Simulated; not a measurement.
Level of theory: DFT PBE, scalar-relativistic, plane waves, PAW. All cells share a 420 eV cutoff and Γ-centred k meshes spaced at most about 0.3 Å⁻¹ (about 0.25 or finer for metals, 2π included). No spin polarisation in the final relaxations.

These are static total energies at zero pressure.

Two relaxed structures of BeZn5Te6:

A.

```
CELL_PARAMETERS angstrom
4.01874 0.00000 0.00000
0.00000 4.01874 0.00000
0.00000 0.00000 17.59243
ATOMIC_POSITIONS crystal
Be 0.50000 0.50000 0.00000
Zn 0.00000 0.00000 0.83600
Zn 0.00000 0.00000 0.16400
Zn 0.50000 0.50000 0.33868
Zn 0.00000 0.00000 0.50000
Zn 0.50000 0.50000 0.66132
Te 0.00000 0.00000 0.00000
Te 0.50000 0.50000 0.14244
Te 0.00000 0.00000 0.32125
Te 0.50000 0.50000 0.50000
Te 0.00000 0.00000 0.67875
Te 0.50000 0.50000 0.85756
```

B.

```
CELL_PARAMETERS angstrom
4.02767 0.00000 0.00000
-2.01383 3.48806 0.00000
0.00000 0.00000 19.84569
ATOMIC_POSITIONS crystal
Be 0.00000 0.00000 0.50000
Zn 0.33333 0.66667 0.83098
Zn 0.66667 0.33333 0.66285
Zn 0.33333 0.66667 0.33715
Zn 0.66667 0.33333 0.16902
Zn 0.00000 0.00000 0.00000
Te 0.00000 0.00000 0.74499
Te 0.33333 0.66667 0.57288
Te 0.66667 0.33333 0.42712
Te 0.00000 0.00000 0.25501
Te 0.33333 0.66667 0.08504
Te 0.66667 0.33333 0.91496
```

Problem. Which placement of the atoms is lower in energy, and by how much?

Solution. They are level within the accuracy (6 meV/atom apart, with A the lower in these runs). The two share one framework of sites and differ in which element sits where. A has Be and Zn ordered on rock salt sites, space group P4/mmm (No. 123), 23.7 Å³/atom and no gap on its mesh; B has Be and Zn ordered on rock salt sites, space group P-3m1 (No. 164), 23.2 Å³/atom and no gap. Counting Te atoms around Be and Zn (those within 1.25 times the shortest such distance or 1.15 times the sum of covalent radii; a plus sign parts nearer from farther groups; a slash parts the counts of unlike sites), A has Be 2+4, Zn 4+2/5+1/6 and B has Be 6, Zn 6. In A, Be is surrounded by 2 Te at 2.51 Å and 4 Te at 2.84 Å; around Zn on a site of symmetry 4mm lie 6 Te at 2.77–2.89 Å; Te on a site of symmetry 4/mmm has 4 Be at 2.84 Å and 2 Zn at 2.89 Å; 5 more sites not described. In B, around Be lie 6 Te at 2.74 Å; Zn on a site of symmetry 3m has 6 Te at 2.86–2.88 Å; Te on its first site has 6 Zn at 2.84–2.88 Å; 4 more sites not described. Both come from invented guesses. A third cell relaxed alike, in P-4m2, lies 0.32 eV/atom below the lower of the two.

For metals, differences of a few meV/atom aren't resolved. Spin–orbit coupling, which can matter for Te, is left out. Cells relaxed within their symmetry can be saddle points.

Cost: 3 of the runs behind this (PBE cell relaxation; inputs of 12 atoms) took 2.2 to 5.5 min of wall time each, on one thread of AMD EPYC 9R45 (Zen 5). Launch command: `dft run input.yaml --threads 1 --pin off --max-ram 2560MiB --backend cpu --events-out ev --progress --plain --runs-dir out`. The hosts were shared with other jobs. The program was a development build.
